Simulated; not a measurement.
The calculation used DFT PBE, scalar-relativistic, plane waves, PAW, and for the lanthanide a 4f-in-core norm-conserving potential. Cutoff 630 eV, Γ-centred meshes of about 0.25 Å⁻¹ or finer for metals and 0.3 Å⁻¹ for insulators (2π included), Gaussian smearing. No spin polarisation.

These are static total energies at zero pressure.

Two relaxed structures of DySb₂S₃:

A.

```
CELL_PARAMETERS angstrom
3.75046 0.00000 0.00000
-1.87523 3.24800 0.00000
0.00000 0.00000 11.92608
ATOMIC_POSITIONS crystal
Dy 0.00000 0.00000 0.50000
Sb 0.33333 0.66667 0.84030
Sb 0.66667 0.33333 0.15970
S 0.33333 0.66667 0.36483
S 0.66667 0.33333 0.63517
S 0.00000 0.00000 0.00000
```

B.

```
CELL_PARAMETERS angstrom
1.80057 -9.16096 0.00000
1.80057 9.16096 0.00000
0.00000 0.00000 4.15831
ATOMIC_POSITIONS crystal
Dy 0.00000 0.00000 0.00000
Sb 0.17509 0.82491 0.50000
Sb 0.82491 0.17509 0.50000
S 0.50000 0.50000 0.50000
S 0.35929 0.64071 0.00000
S 0.64071 0.35929 0.00000
```

Problem. Which would you expect to be lower, and how large is the difference?

Solution. B is lower, by 29 meV/atom. A has space group P-3m1 (No. 164), 24.2 Å³/atom and no gap on its mesh; B has space group Cmmm (No. 65), 22.9 Å³/atom and no gap. Counting S or Sb atoms around Dy (for each partner element, those within 1.25 times its shortest distance or 1.15 times the sum of covalent radii, where it is the nearest in units of that sum or under 1.3; a plus sign parts groups by distance over the sum of covalent radii), A has Dy 6 and B has Dy 4+8. Both come from trial cells of a structure search.

The k mesh leaves some 4 meV/atom of noise in the energy of each metallic cell. No dispersion correction is applied, so the spacing and binding between layers, chains or molecules are poorly described (P-3m1), and this can change margins and order among such cells. These runs have no spin–orbit coupling, which can matter for Sb. In P-3m1, Cmmm an odd number of valence electrons (the lanthanide is held trivalent, its 4f shell in the core) allows no gap without spin; another valence of the lanthanide, a larger cell or a magnetic state could open one. Cells relaxed within their symmetry can be saddle points.

The lanthanide is trivalent by construction, without f bands, f moments or other valences.

Timing: of two of the runs behind this (PBE cell relaxation; inputs of 6 atoms), the shorter took 3.9 min of wall time and the longer 9.1 min, on one thread of Arm Neoverse V2. Launch command: `dft run input.yaml --threads 1 --pin off --max-ram 2816MiB --backend cpu --events-out ev --progress --plain --runs-dir out`. The hosts were shared with other jobs. The program was a development build.
